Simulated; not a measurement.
Level of theory: DFT PBE, scalar-relativistic, plane waves, PAW. Cutoff 420 eV, Γ-centred meshes of about 0.25 Å⁻¹ or finer for metals and 0.3 Å⁻¹ for insulators (2π included), Gaussian smearing. No spin polarisation.

Temperature and zero-point effects are left out.

Compare these two cells of Sn4Se3, each relaxed at this level.

A.

Space group I-43d (No. 220). a = 9.140 Å, b = 9.140 Å, c = 9.140 Å, α = 90.00°, β = 90.00°, γ = 90.00°
```json
{"atom": "Sn", "site": "16c", "symmetry": ".3.", "x": "0.1856", "y": "0.6856", "z": "0.8144"}
{"atom": "Se", "site": "12a", "symmetry": "-4..", "x": "0.0000", "y": "0.2500", "z": "0.3750"}
```

B.

Space group P-43m (No. 215). a = 6.024 Å, b = 6.024 Å, c = 6.024 Å, α = 90.00°, β = 90.00°, γ = 90.00°
```csv
atom,site,symmetry,x,y,z
Sn,4e,.3m,0.6967,0.6967,0.6967
Se,3d,-42.m,0.0000,0.0000,0.5000
```

Task: Which form is favoured at zero pressure, and by what margin per atom?

Result: B is lower, by 16 meV/atom. A has space group I-43d (No. 220), 27.3 Å³/atom and no gap on its mesh; B has space group P-43m (No. 215), 31.2 Å³/atom and no gap. Counting Se atoms around Sn (those within 1.25 times the shortest such distance or 1.15 times the sum of covalent radii; a plus sign parts nearer from farther groups), A has Sn 3+3 and B has Sn 3. The lower one is the more open, so pressure narrows the difference. In A, Sn is surrounded by 3 Se at 2.98 Å and 3 Se at 3.36 Å; Se is surrounded by 4 Sn at 2.98 Å and 4 Sn at 3.36 Å. In B, Sn has 3 Se at 2.84 Å and 3 Sn at 3.35 Å; around Se lie 4 Sn at 2.84 Å. Both come from trial cells of a structure search, whose lowest cell (P4/nmm, 28.5 Å³/atom) lies 107 meV/atom below the lower of the two.

The k mesh leaves some 4 meV/atom of noise in the energy of each metallic cell. Cells relaxed within their symmetry can be saddle points. Some types were kept out of the candidates beforehand, so the set may lack a known form.

The preference for B is modest, and it goes with fewer but shorter Sn–Se contacts: three at 2.84 Å, against a looser 3+3 arrangement at 2.98 and 3.36 Å in A. This suggests that stronger covalent bonding on one side of tin, with its 5s lone pair on the other, outweighs the denser packing of A. Counting tin as divalent and selenium as selenide leaves two electrons per formula unit over, which fits the absence of a gap in both cells. In B these electrons probably enter Sn–Sn bonding states, though contacts at 3.35 Å are too long for ordinary single bonds and point to weak, delocalised interaction at most.

The ordering concerns only these two structures. With a P4/nmm cell 107 meV/atom below B, neither is the ground state at this composition. Because A is much the denser, a dispersion correction would probably favour it and could narrow or even reverse so small a difference.

Cost: 3 of the runs behind this (PBE cell relaxation; inputs of 7 to 14 atoms) took 4.4 to 24 min of wall time each, on one thread of Intel Xeon at 2.5 GHz (Skylake/Cascade Lake). Launch command: `dft run input.yaml --threads 1 --pin off --max-ram 2560MiB --backend cpu --events-out ev --progress --plain --runs-dir out`. The hosts were shared, so the times are rough. The program was a development build.
